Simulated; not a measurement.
# Mg₃ZnTe₄: computed properties

The calculation used DFT PBE, scalar-relativistic, plane waves, PAW.

Plane waves to 420 eV, a k mesh through Γ of 6×6×2 on the computed 8-atom cell and Gaussian smearing (0.02 eV); no spin polarisation.

The structure is relaxed at this level of theory with its symmetry kept, and needn't be the ground state of this composition.

```cif
data_structure
_symmetry_space_group_name_H-M 'P-4m2'
_symmetry_Int_Tables_number 115
_cell_length_a 4.5332
_cell_length_b 4.5332
_cell_length_c 12.9237
_cell_angle_alpha 90.000
_cell_angle_beta 90.000
_cell_angle_gamma 90.000
_cell_volume 265.58
loop_
_atom_site_label
_atom_site_type_symbol
_atom_site_symmetry_multiplicity
_atom_site_Wyckoff_symbol
_atom_site_fract_x
_atom_site_fract_y
_atom_site_fract_z
_atom_site_occupancy
Mg1 Mg 2 e 0.00000 0.00000 0.75663 1
Mg2 Mg 1 c 0.50000 0.50000 0.50000 1
Zn1 Zn 1 b 0.50000 0.50000 0.00000 1
Te1 Te 2 g 0.50000 0.00000 0.62834 1
Te2 Te 2 g 0.50000 0.00000 0.11486 1
```

* Space group: P-4m2 (No. 115)
* Volume per atom: 224.0 bohr³
* Formation energy from the elements' standard states (uncorrected): -0.768 eV/atom
* Kohn–Sham band gap: 1.82 eV, direct at Γ
* Orbital (Löwdin) character of the top 1 eV of the valence band: Te 5p 95 %
* Orbital (Löwdin) character of the lowest 1 eV of the conduction band: Zn 4s 37 %, Te 5p 26 %, Mg 3s 9 %, Te 5s 9 %, unprojected 18 %
* Electron masses at the edge by direction of the standard setting (m_e; one valley, along these axes only; no spin-orbit coupling): x: 0.15; y: 0.15; z: 0.17
* Hole masses at the edge by direction of the standard setting (m_e; one valley, along these axes only; no spin-orbit coupling): x: 5.6, 0.14, 0.91; y: 5.6, 0.14, 0.91; z: 0.94, 0.94, 0.17
* Bader charge by site (e): Mg (2 in the cell) 1.53, Mg (1 in the cell) 1.54, Zn (1 in the cell) 0.55, Te (2 in the cell) -1.54, Te (2 in the cell) -1.04

Spin-orbit coupling is left out, which matters for the bands of heavy elements.

The cell was found from a structure generator's guess, not taken from experiment. Kohn–Sham gaps at this level usually fall short of measured ones. Löwdin shares on free-atom orbitals overweight diffuse shells in the empty bands.

Wall-clock times with 8 atoms in the input, where recorded: PBE cell relaxation, 71 s; PBE single point, 2.7 min. They ran on one thread of Intel Xeon 6975P-C (Granite Rapids). Launch command: `dft run input.yaml --threads 1 --pin off --max-ram 2560MiB --backend cpu --events-out ev --progress --plain --runs-dir out`. This isn't a like-for-like benchmark. The hosts were shared with other jobs. The program was a development build.
